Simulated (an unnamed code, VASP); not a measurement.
# Al: VASP beside the unnamed code

```
Al
1.0
     2.72462    0.00000    0.00000
    -1.36231    2.35959    0.00000
     0.00000    0.00000    3.38960
Al
2
Direct
  0.33333 0.66667 0.00000
  0.66667 0.33333 0.00000
```

Alike in both runs: task relaxation of cell and atoms; functional PBE; k mesh 9 × 9 × 6; occupations gaussian, width 0.1 eV; no spin polarisation.

```csv
,VASP,unnamed code
version,VASP 6.6.1,unnamed code
potentials or method,"VASP PAW PBE potentials, release 64 (Al)","scalar-relativistic, plane waves, PAW"
plane-wave cutoff (eV),600,420
valence electrons in the cell,6,6
```

```tsv
	VASP	unnamed code	unnamed code less VASP
gap on the k mesh at the Fermi level, each at its own relaxed structure (eV)	none	none	-
relaxed volume (Å³/atom)	24.66	24.77	+0.110
relaxed cell length with the largest relative difference (Å)	2.718	2.727	+0.0091
energy change over the relaxation (meV/atom)	-13579	-13586	-6.9
```

A gap of «none» marks a metal or a gap that the smearing closes.

Caveats: the volume moved by over 15 % (VASP).

Time and hardware:

- unnamed code: 7.3 s of wall time on 1 thread of an Intel Xeon 6975P-C (Granite Rapids), started by `dft run input.yaml --threads 1 --pin off --max-ram 2048MiB --backend cpu --events-out ev --progress --plain --runs-dir out`.

Each run was timed once on a shared host, so it is rough. The unnamed code's time covers its whole relaxation, of 18 steps. The unnamed code was a development build. These times show the scale of the cost.
